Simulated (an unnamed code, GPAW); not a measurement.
## A script for Si2MoN4 (GLLB-SC)

These are simulated results from GPAW 26.7.0, not measurements. The cell was built from a prototype and was relaxed with r2SCAN in plane waves (unnamed code). It may be hypothetical. It is a single sheet, repeated along a and b, with vacuum along c. All runs are without spin polarisation.

The sheet's in-plane cell has a = 2.893 Å, b = 2.893 Å (γ = 120.0°), and its outermost atoms lie 6.95 Å apart along the normal. Around Mo lie 6 N at 2.08 Å and 6 Mo at 2.89 Å; around N lie 1 Si at 1.74 Å and 3 Mo at 2.08 Å; around Si lie 4 N at 1.74 Å; around N lie 3 Si at 1.74 Å.

GLLB-SC is a model potential. Its fundamental gap is the Kohn-Sham gap plus a derivative discontinuity, which the script evaluates at the band edges among the listed k points. Its total energy isn't variational and serves nothing here.

The script, run.py:

```python
import json
from ase import Atoms
from gpaw import GPAW, PW, FermiDirac

atoms = Atoms(['Mo', 'N', 'N', 'Si', 'Si', 'N', 'N'],
              cell=[[2.89303812, 0.0, 0.0], [-1.44651906, 2.5054445, 0.0], [0.0, 0.0, 37.67410229]],
              scaled_positions=[[0.0, 0.0, 0.345064626], [0.333333333, 0.666666667, 0.378106792], [0.333333333, 0.666666667, 0.312022459], [0.333333333, 0.666666667, 0.424172784], [0.333333333, 0.666666667, 0.265956467], [0.666666667, 0.333333333, 0.437322201], [0.666666667, 0.333333333, 0.25280705]],
              pbc=True)
calc = GPAW(mode=PW(400), xc='GLLBSC', kpts={'size': (6, 6, 1), 'gamma': True},
            occupations=FermiDirac(0.02), maxiter=100, legacy_gpaw=True, txt='gpaw.txt')
atoms.calc = calc
res = {'energy': atoms.get_potential_energy(force_consistent=True)}
res['electrons'] = calc.get_number_of_electrons()
res['k'] = calc.get_ibz_k_points().tolist()
res['levels'] = [calc.get_eigenvalues(kpt=i).tolist() for i in range(len(res['k']))]
points = [[0.0, 0.0, 0.0], [0.5, 0.0, 0.0], [0.333333, 0.333333, 0.0]]
bands = calc.fixed_density(kpts=points, symmetry='off', nbands=round(res['electrons']) // 2 + 6, convergence={'bands': -2}, txt='bands.txt')
res['points'] = [bands.get_eigenvalues(kpt=i).tolist() for i in range(len(points))]
homo, lumo = bands.get_homo_lumo()
potential = calc.hamiltonian.xc.response.calculate_discontinuity_potential(homo, lumo)
res['discontinuity'] = bands.hamiltonian.xc.response.calculate_discontinuity(potential)
json.dump(res, open('results.json', 'w'))
print('free energy (eV):', round(res['energy'], 5))
```

Command: `python run.py`.

The log gpaw.txt, trimmed of paths, versions and times, then the last line on the terminal. An iter line gives the energy in eV and the logarithms of the changes of orbitals (plane waves alone) and density (c: converged):

```
___ ___ ___ _ _ _
 |   |   |_  | | | |

 | | | | | . | | | |

 |__ |  _|___|_____|  26.7.0
 |___|_|

Input parameters:
  kpts: {gamma: True,
         size: (6, 6, 1)}
  maxiter: 100
  mode: {ecut: 400.0,
         name: pw}
  occupations: {fixmagmom: False,
                name: fermi-dirac,
                width: 0.02}
  xc: GLLBSC

System changes: positions, numbers, cell, pbc, initial_charges, initial_magmoms

Initialize ...

species:
  Mo:
    name:    Molybdenum
    Z:       42.0
    valence: 14
    core:    28
    charge:  0.0  # [|e|]
    compensation charges:
      type: gauss
      rc: 0.38  # [Å]
      lmax: 2
    cutoffs:
      filter: 2.16  # [Å]
      core: 1.42  # [Å]
    projectors
    | kind |    occ | energy [eV] | rcut [Å] |

    |------|--------|-------------|----------|

    |   4s |  2.000 |     -65.802 |    1.238 |

    |   5s |  1.000 |      -6.523 |    1.238 |

    |   4p |  6.000 |     -40.247 |    1.296 |

    |   5p |  0.000 |      -2.799 |    1.296 |

    |   4d |  5.000 |      -6.061 |    1.296 |

    |    d |        |      21.151 |    1.296 |

    Using partial waves for Mo as LCAO basis

  N:
    name:    Nitrogen
    Z:       7.0
    valence: 5
    core:    2
    charge:  0.0  # [|e|]
    compensation charges:
      type: gauss
      rc: 0.18  # [Å]
      lmax: 2
    cutoffs:
      filter: 1.11  # [Å]
      core: 0.96  # [Å]
    projectors
    | kind |    occ | energy [eV] | rcut [Å] |

    |------|--------|-------------|----------|

    |   2s |  2.000 |     -22.351 |    0.603 |

    |   2p |  3.000 |     -10.227 |    0.529 |

    |    s |        |       4.860 |    0.603 |

    |    p |        |      16.985 |    0.529 |

    |    d |        |       0.000 |    0.577 |

    Using partial waves for N as LCAO basis

  Si:
    name:    Silicon
    Z:       14.0
    valence: 4
    core:    10
    charge:  0.0  # [|e|]
    compensation charges:
      type: gauss
      rc: 0.33  # [Å]
      lmax: 2
    cutoffs:
      filter: 1.86  # [Å]
      core: 2.06  # [Å]
    projectors
    | kind |    occ | energy [eV] | rcut [Å] |

    |------|--------|-------------|----------|

    |   3s |  2.000 |     -12.033 |    1.058 |

    |   3p |  2.000 |      -5.571 |    1.058 |

    |    s |        |      15.179 |    1.058 |

    |    p |        |      21.640 |    1.058 |

    |    d |        |       0.000 |    1.058 |

    Using partial waves for Si as LCAO basis

Reference energy: -131719.520715  # eV

Spin-paired calculation

Convergence criteria:
 Maximum [total energy] change in last 3 cyles: 0.0005 eV / valence electron
 Maximum integral of absolute [dens]ity change: 0.0001 electrons / valence electron
 Maximum integral of absolute [eigenst]ate change: 4e-08 eV^2 / valence electron
 Maximum number of scf [iter]ations: 100
 (Square brackets indicate name in SCF output, whereas a 'c' in
 the SCF output indicates the quantity has converged.)

Symmetries present (total): 2

  ( 1  0  0)  (-1  0  0)
  ( 0  1  0)  ( 1  1  0)
  ( 0  0  1)  ( 0  0  1)

36 k-points: 6 x 6 x 1 Monkhorst-Pack grid + [1/12,1/12,0.000000]
13 k-points in the irreducible part of the Brillouin zone
       k-points in crystal coordinates                weights
   0:     0.00000000    0.00000000    0.00000000          1/36
   1:     0.00000000    0.16666667    0.00000000          2/36
   2:     0.00000000    0.33333333    0.00000000          2/36
   3:     0.00000000    0.50000000    0.00000000          1/36
   4:     0.16666667    0.00000000    0.00000000          4/36
   5:     0.16666667    0.16666667    0.00000000          4/36
   6:     0.16666667    0.50000000    0.00000000          4/36
   7:     0.33333333   -0.16666667    0.00000000          2/36
   8:     0.33333333    0.00000000    0.00000000          4/36
   9:     0.33333333    0.33333333    0.00000000          2/36
          ...
  12:     0.50000000    0.50000000    0.00000000          2/36

Wave functions: Plane wave expansion
  Cutoff energy: 400.000 eV
  Number of coefficients (min, max): 4935, 4983
  Pulay-stress correction: 0.000000 eV/Ang^3 (de/decut=0.000000)
  Using FFTW library
  ScaLapack parameters: grid=1x1, blocksize=None
  Wavefunction extrapolation:
    Improved wavefunction reuse through dual PAW basis

Occupation numbers: Fermi-Dirac:
  width: 0.0200  # eV

Eigensolver
   Davidson(niter=2)

Densities:
  Coarse grid: 14*14*175 grid
  Fine grid: 28*28*350 grid
  Total Charge: 0.000000

Density mixing:
  Method: separate
  Backend: msr1
  Linear mixing parameter: 0.05
  old densities: 10
  Width of damping distribution: 1.1
  Damping of long wavelength oscillations: 20

Hamiltonian:
  XC and Coulomb potentials evaluated on a 28*28*350 grid
  Using the GLLBSC Exchange-Correlation functional
  External potential:
    NoExternalPotential

XC parameters: GLLBSC functional being used consists of
  -----------------------------------------------------------------------
  | Weight | Module     | Description                                   |

  -----------------------------------------------------------------------
  |  1.000 | SCREENING  | GGA_X_PBE_SOL with 2 nearest neighbor stencil |

  |  1.000 | RESPONSE   | eps=0.0500 eV                                 |

  |  1.000 | XC         | GGA_C_PBE_SOL with 2 nearest neighbor stencil |

  -----------------------------------------------------------------------

Total number of cores used: 1

Number of atoms: 7
Number of atomic orbitals: 37
Number of bands in calculation: 30
Number of valence electrons: 42
Bands to converge: occupied

... initialized

Initializing position-dependent things.

Density initialized from atomic densities
Creating initial wave functions:
  30 bands from LCAO basis set
Positions:
   0 Mo     0.000000    0.000000   13.000000    ( 0.0000,  0.0000,  0.0000)
   1 N     -0.000000    1.670296   14.244834    ( 0.0000,  0.0000,  0.0000)
   2 N     -0.000000    1.670296   11.755166    ( 0.0000,  0.0000,  0.0000)
   3 Si    -0.000000    1.670296   15.980329    ( 0.0000,  0.0000,  0.0000)
   4 Si    -0.000000    1.670296   10.019671    ( 0.0000,  0.0000,  0.0000)
   5 N      1.446519    0.835148   16.475721    ( 0.0000,  0.0000,  0.0000)
   6 N      1.446519    0.835148    9.524279    ( 0.0000,  0.0000,  0.0000)

Unit cell:
           periodic     x           y           z      points  spacing
  1. axis:    yes    2.893038    0.000000    0.000000    14     0.1790
  2. axis:    yes   -1.446519    2.505444    0.000000    14     0.1790
  3. axis:    yes    0.000000    0.000000   37.674102   175     0.2153

  Lengths:   2.893038   2.893038  37.674102
  Angles:   90.000000  90.000000 120.000000

Effective grid spacing dv^(1/3) = 0.1997

iter:   1   -70.633343
iter:   2   -68.834738   -0.73  -0.73
iter:   3   -60.055906   -0.14  -0.76
iter:   4   -58.278209   -0.63  -1.18
iter:   5   -58.307823   -1.33  -1.31
iter:   6   -58.071884   -1.29  -1.42
iter:   7   -57.296343   -1.47  -1.65
iter:   8   -57.267087   -2.30  -2.12
iter:   9   -57.246587   -2.70  -2.28
iter:  10   -57.261632c  -3.42  -2.38
iter:  11   -57.304544   -3.52  -2.82
iter:  12   -57.297108   -4.09  -2.77
iter:  13   -57.286179c  -4.45  -3.03
iter:  14   -57.285334c  -5.31  -3.43
iter:  15   -57.285922c  -5.56  -3.77
iter:  16   -57.285991c  -6.24  -4.33c
iter:  17   -57.285547c  -6.85  -4.51c
iter:  18   -57.285451c  -7.72c -4.85c

Converged after 18 iterations.

Energy contributions relative to reference atoms: (reference = -131719.520715)

Kinetic:        +40.983942
Potential:      -33.283716
External:        +0.000000
XC:             -64.125296
Entropy (-ST):   -0.000000
Local:           -0.860381
SIC:             +0.000000
--------------------------
Free energy:    -57.285451
Extrapolated:   -57.285451

GLLBSC response reference energy: -2.10146 eV (from HOMO)

Showing only first 2 kpts
 Kpt  Band  Eigenvalues  Occupancy
  0    19     -4.48687    2.00000
  0    20     -2.10113    2.00000
  0    21      0.79130    0.00000
  0    22      0.79203    0.00000

  1    19     -4.35544    2.00000
  1    20     -2.69718    2.00000
  1    21      0.67166    0.00000
  1    22      0.72868    0.00000

Fermi level: -1.64268

Gap: 1.806 eV
Transition (v -> c):
  (s=0, k=0, n=20, [0.00, 0.00, 0.00]) -> (s=0, k=9, n=21, [0.33, 0.33, 0.00])
Direct/indirect transitions are different
Direct gap: 2.096 eV
Transition at: (s=0, k=9, n=20, [0.33, 0.33, 0.00])

free energy (eV): -57.28545
```

The gap in the log is over the mesh alone; results.json adds the listed points. GLLB-SC gives a gap of 2.40 eV (1.806 eV Kohn-Sham over the listed points plus 0.592 eV discontinuity). On the same cell, plane-wave PBE (unnamed code, 12×12×1 k points and the special points) gives a gap of 1.80 eV and r2SCAN a gap of 1.89 eV; on shared hosts these took about 18 and 41 core-seconds on the 7-atom cell. Semilocal gaps usually lie below measured ones.

The runs are scalar-relativistic, without spin-orbit coupling.
